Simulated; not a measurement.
An input:

```yaml
crystal:
  lattice:
    - [2.8168949102, 0.0, 0.0]
    - [-1.4084474551, 2.439502552, 0.0]
    - [0.0, 0.0, 9.3175807834]
  atoms:
    - { symbol: Ag, position: [0.3333333333, 0.6666666667, 0.25] }
    - { symbol: Ag, position: [0.6666666667, 0.3333333333, 0.75] }
    - { symbol: Ag, position: [1.0, 0.0, 0.0] }
    - { symbol: Ag, position: [1.0, 0.0, 0.5] }
hamiltonian:
  xc: lda
  pseudopotentials:
    kind: paw
    paw:
      Ag: "pseudopotentials/Ag.paw"
basis:
  ecutwfc: 420
  fft_grid_basis: typed
kpoints:
  mp_grid: { grid: [17, 17, 5], shift: [0, 0, 0] }
magnetization:
  spin_polarized: false
scf:
  occupations: { method: fermi_dirac, width: 0.1 }
```

Terminal output

```
Warning: the record states the generating functional pbe (its physics header spells it `PBE`), which answers neither for hamiltonian.xc's functional nor for the lda family's — results may be inconsistent (PPs are generated against a specific XC)
Engine: dft, x86_64-unknown-linux-gnu
Pseudopotentials: kind: paw
Pseudopotential: Ag, paw, valence charge 19, recommended cutoff 420 eV (normal) 
Functional definition: SPW92
  exchange = slater_x
  correlation = pw_c
Crystal: 4 atoms, lattice volume = 64.029 Å³
Basis set: ecut = 420 eV, 1279 PW (Γ)
Bands: 43, of which v1, the nominal top of the filled ones, is band 38 counted from 1 (37 counted from 0)
Symmetry: 24 space group operations
Space group: P63/mmc (ITA 194), of the structure as read, at distance tolerance 4.0e-5 Å
k-points: 99 of 1445
Non-local potential: Ag, projectors of the file, l = 0: 3, l = 1: 2, l = 2: 2, l = 3: 1
PAW form: soft (Blöchl's): semilocal exchange-correlation on the pseudo side does not see the compensation charge
PAW frozen core: Ag, regenerated for the run's functional, and the local potential with it (the file was generated under x = pbe(κ = 0.804, μ = 0.2195149727645171), c = pbe(β = 0.06672455060314922))
PAW one-centre angular grid: Ag, 590 points (default); XC on 64 Gauss nodes
Initial density: superposition of atomic densities (neutral atoms: chi_scale 0, normalization atom), corrected by the library's trained network
Initial wavefunctions: pseudopotential atomic-orbital guess
Functional: x = slater, c = lda
SCF iter   1: F=—  HF=-29832.649637 eV  |F-HF|=—  |Δ(HF+E_count)|=         —  Δρ=1.43e-2  dr2=1.10e-1  ethr=1.77e-3  ⟨swp⟩=5.3  Hψ=12872  notcnv=0
SCF iter   2: F=—  HF=-29832.619550 eV  |F-HF|=—  |Δ(HF+E_count)|=   3.01e-2  Δρ=4.55e-3  dr2=8.09e-3  ethr=1.44e-4  ⟨swp⟩=2.2  Hψ=7435  notcnv=0  defer=3
SCF iter   3: F=—  HF=-29832.617026 eV  |F-HF|=—  |Δ(HF+E_count)|=   2.52e-3  Δρ=1.72e-3  dr2=6.17e-4  ethr=1.06e-5  ⟨swp⟩=2.0  Hψ=5583  notcnv=0  defer=3
SCF iter   4: F=—  HF=-29832.616882 eV  |F-HF|=—  |Δ(HF+E_count)|=   1.44e-4  Δρ=1.46e-4  dr2=6.57e-6  ethr=8.12e-7  ⟨swp⟩=2.6  Hψ=8075  notcnv=0  defer=3
SCF iter   5: F=—  HF=-29832.616899 eV  |F-HF|=—  |Δ(HF+E_count)|=   1.71e-5  Δρ=2.61e-5  dr2=5.82e-7  ethr=8.64e-9  ⟨swp⟩=2.2  Hψ=8000  notcnv=0  defer=3
SCF iter   6: F=-29832.616899 eV  HF=-29832.616899 eV  |F-HF|=6.19e-8  |Δ(HF+E_count)|=   9.38e-8  Δρ=1.22e-5  dr2=9.32e-8  ethr=1.32e-10  ⟨swp⟩=2.8  Hψ=9004  notcnv=0
SCF 1 converged in 6 iterations: F = -29832.616899 eV  dr2 = 9.32e-8
SCF converged after 6 iterations
Free energy (F): -29832.616899 eV
Harris-Foulkes:  -29832.616899 eV  (|F-HF|=6.19e-8)
Internal energy: -29832.584186 eV  (E = F + TS)
E sigma→0 (E₀):  -29832.600542 eV
Entropy (-TS):   -0.032713 eV (-8.178 meV/atom)
Fermi energy:    18.516745 eV
--- Per-component energies (eV) ---
  E_band       = -862.538045
  E_kinetic    = 2113.422954
  E_local      = -8395.602134  (includes V_loc(G=0)·N_el)
  E_nonlocal   = 344.715859
  E_hartree    = 3833.895023
  E_xc         = -737.342032
  E_vxc        = -941.847038  (∫ρ·V_xc dr)
  E_paw        = -15080.151182  (= ΣΔE_a)
  E_vpaw       = -1651.036798  (= ΣTr[D̂ρ^β])
  E_aug_tail   = 0.000976  (compensation charges beyond the density's cutoff)
  E_ewald      = -11914.422880
  E_core_change = 2.899230  (= ΣΔE_core)
  E_smearing   = -0.032713  (= −TS)
  E_closure    = -0.000000  (closes the sum)
  Σ components = -29832.616899   (vs F -29832.616899, Δ=0.00e0)
```

Run time: the run behind this (4 atoms in its input) took 2.2 s of wall time on 2 threads (processor not recorded). The program was a development build.
